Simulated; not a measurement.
Write the native input for the program that does the following.

```yaml
Task: single point
Functional: LDA
Potentials_or_basis: built-in PAW
Cutoff: "420 eV (not typed: the program's choice for these potentials)"
k_mesh: 7 × 7 × 5
Occupations: gaussian, width 0.05 eV
Spin: collinear spin, ferromagnetic start
Starting_moments: "[0.6, 0.0, 0.0] μB"
Hubbard_terms: Cu d U = 3 eV
Hubbard_projectors: ortho-atomic (the default)
Double_counting: fll (the default)
```

Crystal: CuF2.

```
Cu F
1.0
     2.59395   -1.59014    0.00000
     2.59395    1.59014    0.00000
    -0.00255    0.00000    3.65801
Cu F
1 2
Direct
  0.00000 0.00000 0.00000
  0.68790 0.68790 0.28890
  0.31210 0.31210 0.71110
```

The cell comes from a database or a generator and needn't be the stable form of this composition.

These files were run (other wordings do the same):

input.yaml

```yaml
crystal:
  lattice:
    - [2.59394584, -1.5901404, 0.0]
    - [2.59394584, 1.5901404, 0.0]
    - [-0.00255377, 0.0, 3.65800758]
  atoms:
    - { symbol: Cu, position: [0.0, 0.0, 0.0], spin: 0.6 }
    - { symbol: F, position: [0.6879, 0.6879, 0.2889] }
    - { symbol: F, position: [0.3121, 0.3121, 0.7111] }
hamiltonian:
  xc: lda
  pseudopotentials: { kind: paw }
  hubbard: { sites: [{ species: Cu, l: d, u_eff: 3.0 }] }
magnetization:
  spin_polarized: true
kpoints:
  mp_grid: { grid: [7, 7, 5] }
scf:
  occupations: { method: gaussian, width: 0.05 }
output:
  forces: true
  stress: true
  eigenvalues: true
```

Potentials or basis: built-in PAW.

Command:

```bash
$ dft run input.yaml --threads 2 --pin off --max-ram 5632MiB --backend cpu --events-out ev --progress --plain --runs-dir out
```

It gave:

```json
{
  "Pressure": "-4.6 GPa",
  "Largest force": "1.851 eV/Å",
  "Band gap on the k mesh": "0.39 eV, indirect (least direct gap 0.84 eV)",
  "Net moment": "1.00 μB per cell",
  "Absolute moment": "1.03 μB per cell",
  "Site moments": "Cu +0.70; F +0.14 μB"
}
```

Caveat: the magnetic or orbital state may not be the lowest; odd divisions of the mesh miss points on the zone boundary, where band edges often lie, so the gap on the mesh can be too wide; the pressure holds a Pulay correction of +1.2 GPa for the finite cutoff; a cell with one magnetic atom can't hold antiferromagnetic order, which such compounds often take; the PAW data sets come from PBE, with cores solved anew for the run's functional, which leaves a small shift of forces and pressure; forces of over 1 eV/Å show positions far from the minimum, so gaps and moduli don't describe the material at rest.

It took 5 s on 2 threads of AMD EPYC 7R43 64-Core Processor (Zen 3) (shared host), peak memory 0.43 GiB.
